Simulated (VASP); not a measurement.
The system is TePd.

```
CELL_PARAMETERS angstrom
4.03477 0.00000 0.00000
-2.01739 3.49422 0.00000
0.00000 0.00000 3.93774
ATOMIC_POSITIONS crystal
Pd 0.00000 0.00000 0.00000
Te 0.66667 0.33333 0.50000
```

Measurements of this composition are mostly on another form, of space group No. 194.

Base run:

```yaml
Program: VASP 6.6.1
Functional: PBEsol
Potentials_or_basis: VASP PAW PBE potentials, release 64 (Pd, Te)
Cutoff: 520 eV
k_mesh: 5 × 5 × 5
Occupations: gaussian, width 0.05 eV
Spin: collinear spin, ferromagnetic start
Starting_moments: "[0.5, 0.0] μB"
Hubbard_terms: Pd d U = 4 eV
```

Its results: pressure -15.0 GPa.

Problem. The run is repeated on the same cell with these changes: further incar settings from ALGO = Normal; EDIFF = 1e-07 to ALGO = Fast; EDIFF = 1e-06; NBANDS = 19; fixed moment from none to 2 μB. What comes out?

Solution. Pressure -9.8 GPa; site moments Pd +0.79; Te +0.71 μB.

Caveats: the PAW data sets were made with another functional, which shifts forces and pressure a little; the U is typed as a test and isn't derived for this compound; the moment is held away from its start (some runs); the total moment is fixed, so each spin has its own Fermi level (some runs).

Run times: of two timed runs behind this (PBEsol+U single point; inputs of 2 atoms), the shorter needed 23 s of wall time and the longer 31 s, on one MPI rank of Intel Xeon Platinum 8488C (Sapphire Rapids). Launch command: `mpirun -np 1 vasp_std > vasp.out`. The hosts were shared with other jobs, which can slow a run.
